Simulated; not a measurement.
The calculation used an electronic-structure code, DFT PBE, scalar-relativistic, plane waves, PAW. All cells share a 420 eV cutoff and Γ-centred k meshes spaced at most about 0.3 Å⁻¹ (about 0.25 or finer for metals, 2π included). No spin polarisation.

All energies are static (0 K, no zero-point motion).

Two relaxed structures of Li3Hf3Pb:

A.

```yaml
crystal:
  lattice:
    - [2.70854, 1.56378, 5.41696]
    - [-2.70854, 1.56378, 5.41696]
    - [0.00000, -3.12755, 5.41696]
  atoms:
    - { symbol: Li, position: [0.47639, 0.52361, 0.00000] }
    - { symbol: Li, position: [0.00000, 0.47639, 0.52361] }
    - { symbol: Li, position: [0.52361, 0.00000, 0.47639] }
    - { symbol: Hf, position: [0.50000, 0.14386, 0.85614] }
    - { symbol: Hf, position: [0.14386, 0.85614, 0.50000] }
    - { symbol: Hf, position: [0.85614, 0.50000, 0.14386] }
    - { symbol: Pb, position: [0.00000, 0.00000, 0.00000] }
```

B.

```yaml
crystal:
  lattice:
    - [5.52384, 0.00000, 0.00000]
    - [2.04393, 5.20274, 0.00000]
    - [2.66327, 1.85411, 4.81546]
  atoms:
    - { symbol: Li, position: [0.18173, 0.22301, 0.62735] }
    - { symbol: Li, position: [0.56302, 0.96604, 0.39861] }
    - { symbol: Li, position: [0.95090, 0.84537, 0.05333] }
    - { symbol: Hf, position: [0.64584, 0.33189, 0.64384] }
    - { symbol: Hf, position: [0.51516, 0.61838, 0.07140] }
    - { symbol: Hf, position: [0.11230, 0.27743, 0.11031] }
    - { symbol: Pb, position: [0.04545, 0.75229, 0.58076] }
```

Task: Which is lower in energy, and by how much?

Result: A is lower, by 95 meV/atom. A has space group R32 (No. 155), 19.7 Å³/atom and no gap on its mesh; B has space group P1 (No. 1), 19.8 Å³/atom and no gap. Counting all near atoms (those within 1.25 times the shortest distance at each site; a plus sign parts nearer from farther groups; a slash parts the counts of unlike sites), A has Li 8, Hf 14, Pb 6+6 and B has Li 2/2+2/1+4, Hf 11/12/14, Pb 11. Even the lower one lies +0.14 eV/atom against the reference forms of the elements (uncorrected), so neither is stable at this level. In A, Li is surrounded by 1 Pb at 2.58 Å, 4 Li at 2.72 Å, 1 Pb at 2.84 Å, 2 Hf at 2.92 Å and 4 Hf at 3.47–3.61 Å; Hf has 2 Li at 2.92 Å, 4 Hf at 3.03 Å, 2 Pb at 3.22 Å, 2 Hf at 3.34 Å and 4 Li at 3.47–3.61 Å; around Pb lie 3 Li at 2.58 Å, 3 Li at 2.84 Å and 6 Hf at 3.22 Å. In B, Li on its first site is surrounded by 1 Li at 2.29 Å, 1 Li at 2.53 Å, 1 Pb at 2.68 Å, 3 Hf at 2.76–2.89 Å and 2 Hf at 3.06–3.10 Å; around Hf on its first site lie 2 Li at 2.76–2.89 Å, 2 Hf at 2.95–3.05 Å, 3 Li at 3.09–3.23 Å, 2 Hf at 3.23–3.25 Å, 2 Pb at 3.26–3.36 Å, 1 Li at 3.45 Å, 1 Pb at 3.57 Å and 1 Hf at 3.72 Å; Pb has 6 Li at 2.68–3.14 Å and 6 Hf at 2.94–3.36 Å; 4 more sites not described. Origin: A, invented, then shaken at random and relaxed again; B, invented. The lowest form computed isn't among them: it has space group P6mm (No. 183), 19.5 Å³/atom and lies 32 meV/atom below the best shown.

These runs have no spin–orbit coupling, which can matter for Hf and Pb. Cells relaxed within their symmetry can be saddle points. Some candidate types were left out of the draw beforehand, so a known form may be missing.
